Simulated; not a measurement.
Level of theory: DFT PBE, scalar-relativistic, plane waves, PAW. All cells share a 420 eV cutoff and Γ-centred k meshes spaced about 0.3 Å⁻¹ or finer (0.25 for metals, 2π included). No spin polarisation.

These are static total energies at zero pressure.

Two relaxed structures of In₂SiH₂:

1.

```xyz
10
Lattice="5.9743 0.0000 0.0000 0.0000 11.8546 0.0000 0.0000 0.0000 3.9336" Properties=species:S:1:pos:R:3 pbc="T T T"
In    0.0000    4.2015    1.9668
In    2.9871    7.6531    1.9668
In    0.0000    7.6531    1.9668
In    2.9871    4.2015    1.9668
Si    1.4936    5.9273    3.9335
Si    4.4807    5.9273    0.0001
H     4.8561    0.0000    0.9213
H     4.1052    0.0000    0.9213
H     1.1181    0.0000    3.0123
H     1.8690    0.0000    3.0123
```

2.

```xyz
5
Lattice="4.6523 0.0000 0.0000 -2.3261 4.0290 0.0000 0.0000 0.0000 5.4916" Properties=species:S:1:pos:R:3 pbc="T T T"
In    2.3261    1.3430    2.7458
In    0.0000    0.0000    0.0000
Si    2.3261    1.3430    0.0000
H     0.0000    2.6860    3.1267
H     0.0000    2.6860    2.3649
```

Question: Which form is favoured at zero pressure, and by what margin per atom?

Answer: Cell 1 is lower, by 48 meV/atom. Cell 1 has space group Pmma (No. 51), 27.9 Å³/atom and no gap on its mesh; cell 2 has space group P-6m2 (No. 187), 20.6 Å³/atom and no gap. The shortest distance is 0.75 Å (H–H) in cell 1 and 0.76 Å (H–H) in cell 2. Cell 1 and cell 2 both hold H–H pairs as short as in free H₂ molecules. Even the lower one lies +0.26 eV/atom against the reference forms of the elements (uncorrected), so neither is stable at this level. In cell 1, In has 2 In at 2.99 Å and 4 Si at 3.01 Å; Si is surrounded by 2 Si at 2.99 Å and 8 In at 3.01 Å; around H lies 1 H at 0.75 Å. In cell 2, In on its first site has 6 H at 2.71 Å and 2 Si at 2.75 Å; Si has 5 In at 2.69–2.75 Å; H is surrounded by 1 H at 0.76 Å and 3 In at 2.71 Å; 1 more site not described. Both come from trial cells of a structure search, whose lowest cell (I4/mmm, 16.7 Å³/atom) lies 34 meV/atom below the lower of the two.

Weakly bound directions are ill-defined at this level, which has no dispersion term (Pmma), and this can change margins and order among such cells. With hydrogen, zero-point motion can shift such differences by 10 meV/atom or more. Cells relaxed within their symmetry can be saddle points. Some structure types and database cells were kept out of the candidates from the start, so a known form may be missing.

Cost: 3 of the runs behind this (PBE cell relaxation; inputs of 5 to 10 atoms) needed 45 to 90 s of wall time each, on one thread of Arm Neoverse V1. Launch command: `dft run input.yaml --threads 1 --pin off --max-ram 2560MiB --backend cpu --events-out ev --progress --plain --runs-dir out`. The hosts were shared with other jobs. The program was a development build.
